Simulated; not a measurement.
# Structure types of InP compared at 33 GPa

Structure types of InP are relaxed in primitive cells with their symmetry kept at 33 GPa, on PAW files; LAPW relaxes the small cells further and takes the PAW cell for the others (marked *). The enthalpy is E + pV at zero temperature, without zero-point motion. Only the types listed were tried, and differences under about 5 meV/atom are mesh noise. The real phase may be another.

All numbers are PBE results (scalar-relativistic) from the program, with Fermi–Dirac smearing of 0.1 eV, no spin polarisation. Methods: LAPW: all electrons, basis error target 0.5 meV/atom; PAW: frozen-core files, cutoff 420 eV.

k meshes: rocksalt 14×14×14, CsCl 14×14×14, zincblende 12×12×12, wurtzite 9×9×5, NiAs 10×10×6.

Q: Which type is lowest in enthalpy, and by how much?

A: rocksalt, 105 meV/atom below NiAs. The whole table:

```tsv
start type	ends as	a, b, c (Å)	V (Å³/atom)	H − H(lowest), LAPW (meV/atom)	same, PAW
rocksalt	rocksalt, Fm-3m	5.101, 5.101, 5.101	16.59	0.0	0.0
CsCl	CsCl, Pm-3m	3.151, 3.151, 3.151	15.65	165.7	165.6
zincblende	zincblende, F-43m	5.414, 5.414, 5.414	19.83	568.7	568.9
wurtzite*	wurtzite, P6_3mc	3.795, 3.795, 6.350	19.80	569.9	570.2
NiAs*	NiAs, P6_3/mmc	3.517, 3.517, 6.256	16.75	105.4	105.5
```

Q: Split the lead of rocksalt over NiAs into energy and pV.

A: For NiAs less rocksalt: ΔE = +72.6 meV/atom, and p·ΔV = 33 GPa × +0.1593 Å³ × 6.242 meV/(GPa·Å³) = +32.8 meV/atom, together 105.4 meV/atom. rocksalt wins on both counts.

Time and hardware: 10 timed runs behind this (inputs of 2 to 4 atoms) took 8.5 to 54 s of wall time each (median 27 s), on one thread of Intel Xeon Platinum 8488C (Sapphire Rapids). Launch command: `dft run input.yaml --threads 1 --pin off --max-ram 3584MiB --backend cpu --events-out ev --progress --plain --runs-dir out`. The hosts were shared, and the program was a development build.
